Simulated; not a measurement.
# Zn$_{2}$CdO$_{3}$: computed properties

Theory: DFT PBE, scalar-relativistic, plane waves, PAW.

Plane waves to 420 eV, a k mesh through Γ of 12×12×4 on the computed 6-atom cell and Gaussian smearing (0.01 eV); no spin polarisation.

The structure is relaxed at this level of theory with its symmetry kept, and needn't be the ground state of this composition.

Space group P3m1 (No. 156), trigonal, a = 3.358 Å, c = 8.417 Å. Zn on its first site has 4 O at 1.99–2.04 Å; Zn on its second site is surrounded by 4 O at 1.96–2.04 Å; around Cd lie 4 O at 2.17–2.22 Å; O on its first site has 3 Zn at 2.04 Å and 1 Cd at 2.22 Å; around O on its second site lie 4 Zn at 1.99–2.04 Å; O on its third site has 1 Zn at 1.96 Å and 3 Cd at 2.17 Å.

| Quantity | Value |
| --- | --- |
| Volume per atom | 13.70 Å³ |
| Formation energy from the elements' standard states (uncorrected) | -1.238 eV/atom |
| Kohn–Sham band gap | 0.11 eV |
| Orbital (Löwdin) character of the top 1 eV of the valence band | O 2p 79 %, Zn 3d 13 % |
| Orbital (Löwdin) character of the lowest 1 eV of the conduction band | O 2p 35 %, Zn 4s 23 %, Cd 5s 22 %, O 2s 13 % |
| Bader charge by site (e) | Zn (1 in the cell) 1.19, Zn (1 in the cell) 1.22, Cd (1 in the cell) 1.10, O (1 in the cell) -1.18, O (1 in the cell) -1.20, O (1 in the cell) -1.15 |

The cell was found from a structure generator's guess, not taken from experiment. Kohn–Sham gaps at this level usually fall short of measured ones. Löwdin shares on free-atom orbitals overweight diffuse shells in the empty bands.

Wall-clock times with 6 atoms in the input, where recorded: PBE cell relaxation, 2.5 min; PBE single point, 3.7 min. They ran on one thread of AMD EPYC (Zen 3). Launch command: `dft run input.yaml --threads 1 --pin off --max-ram 2560MiB --backend cpu --events-out ev --progress --plain --runs-dir out`. The times give a sense of scale, and aren't a controlled comparison. The hosts were shared, and the program was a development build.
